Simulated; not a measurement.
## GaMo4S8 single point

The input, for the program (plane waves, PAW):

```yaml
crystal:
  lattice:
    - [0.0, 4.897172, 4.897172]
    - [4.897172, 0.0, 4.897172]
    - [4.897172, 4.897172, 0.0]
  atoms:
    - { symbol: Mo, position: [0.39925, 0.39925, 0.39925] }
    - { symbol: Mo, position: [0.80225, 0.39925, 0.39925] }
    - { symbol: Mo, position: [0.39925, 0.39925, 0.80225] }
    - { symbol: Mo, position: [0.39925, 0.80225, 0.39925] }
    - { symbol: S, position: [0.63624, 0.63624, 0.63624] }
    - { symbol: S, position: [0.09128, 0.63624, 0.63624] }
    - { symbol: S, position: [0.63624, 0.63624, 0.09128] }
    - { symbol: S, position: [0.63624, 0.09128, 0.63624] }
    - { symbol: S, position: [0.13655, 0.13655, 0.13655] }
    - { symbol: S, position: [0.59035, 0.13655, 0.13655] }
    - { symbol: S, position: [0.13655, 0.13655, 0.59035] }
    - { symbol: S, position: [0.13655, 0.59035, 0.13655] }
    - { symbol: Ga, position: [0.0, 0.0, 0.0] }
  symmetry: { tolerance: 0.0003 }
kpoints:
  mp_grid: { grid: [6, 6, 6], shift: [0, 0, 0] }
  band_path:
    path:
      - [0.0, 0.0, 0.0]
      - [-0.5, -0.5, 0.0]
      - [-0.375, -0.375, 0.25]
      - [-0.375, 0.0, 0.375]
      - [0.0, 0.0, 0.0]
      - [0.0, 0.0, 0.5]
      - [-0.5, -0.25, 0.25]
      - [-0.5, -0.5, 0.0]
    npoints: 8
magnetization:
  spin_polarized: false
scf:
  occupations: { method: fermi_dirac, width: 0.0236 }
  lower_state_search: "off"
  max_iter: 200
hamiltonian:
  pseudopotentials: { kind: paw }
  xc: r2scan
basis:
  ecutwfc: 500
  fft_grid_basis: typed
output:
  forces: true
  stress: true
  eigenvalues: true
  bader: true
  populations: true
  elf: true
  write_potential: true
  volumetric_format: npy
  dos:
    e_range: [-12, 8]
    de: 0.05
    projected: { site_lists: { Ga: [Ga], Mo: [Mo], S: [S] } }
checkpoint:
  read: saved_state
```

The saved state is an earlier solution for the same cell, perhaps on another mesh. 

Parts of the output:

```
SCF iter   1: F=-30918.9615 eV  Δρ=1.27e-3  dr2=2.06e-3  dr2_τ=1.48e-3
SCF iter   2: F=-30918.9626 eV  Δρ=6.62e-4  dr2=6.41e-4  dr2_τ=3.16e-4
SCF iter   3: F=-30918.9629 eV  Δρ=1.15e-4  dr2=5.67e-5  dr2_τ=5.35e-6
SCF iter   4: F=-30918.9628 eV  Δρ=6.69e-5  dr2=1.06e-5  dr2_τ=1.55e-6
SCF iter   5: F=-30918.9628 eV  Δρ=2.43e-5  dr2=1.83e-6  dr2_τ=3.75e-7
SCF iter   6: F=-30918.9628 eV  Δρ=8.09e-6  dr2=1.50e-7  dr2_τ=1.13e-8
SCF iter   7: F=-30918.9628 eV  Δρ=2.33e-6  dr2=2.54e-8  dr2_τ=1.40e-9
Free energy (F): -30918.9628 eV
Harris-Foulkes:  -30918.9628 eV  (|F-HF|=4.89e-9)
Internal energy: -30918.9239 eV  (E = F + TS)
E sigma→0 (E₀):  -30918.9434 eV
Entropy (-TS):   -0.0389 eV (-2.993 meV/atom)
Fermi energy:    10.3296 eV
--- Forces (eV/Å), atoms counted from 1 ---
  atom   1  Mo    -0.1718    -0.1718    -0.1718
  atom   2  Mo    -0.1718     0.1718     0.1718
  atom   3  Mo     0.1718     0.1718    -0.1718
  atom   4  Mo     0.1718    -0.1718     0.1718
  atom   5  S     -0.6436    -0.6436    -0.6436
  atom   6  S     -0.6436     0.6436     0.6436
  atom   7  S      0.6436     0.6436    -0.6436
  atom   8  S      0.6436    -0.6436     0.6436
  atom   9  S     -0.2591    -0.2591    -0.2591
  atom  10  S     -0.2591     0.2591     0.2591
  atom  11  S      0.2591     0.2591    -0.2591
  atom  12  S      0.2591    -0.2591     0.2591
  atom  13  Ga     0.0000     0.0000     0.0000
--- Stress (GPa, compression-positive) ---
       -2.4282       0.0000       0.0000
        0.0000      -2.4282       0.0000
        0.0000       0.0000      -2.4282
  P = ⅓ Tr σ = -2.4282 GPa (-24.282 kbar)
--- Bader charges: 13 sites ---
  site symbol  charge [e]  shift [e]
     0     Mo      1.2630     0.0012
     1     Mo      1.2630     0.0012
     2     Mo      1.2630     0.0012
     3     Mo      1.2630     0.0012
     4      S     -0.6920     0.0009
     5      S     -0.6920     0.0009
     6      S     -0.6920     0.0009
     7      S     -0.6920     0.0009
     8      S     -0.8942     0.0009
     9      S     -0.8942     0.0009
    10      S     -0.8942     0.0009
    11      S     -0.8942     0.0009
    12     Ga      1.2929     0.0050
```

Origin: a known structure type with other elements, at an estimated volume, so it need not be a known compound. Caveats: many states at the Fermi level without spin polarisation, so a magnetic state may lie lower.

Time and hardware: the run behind this (13 atoms in its input) needed 2.8 min of wall time on one thread (processor not recorded). The program was a development build.
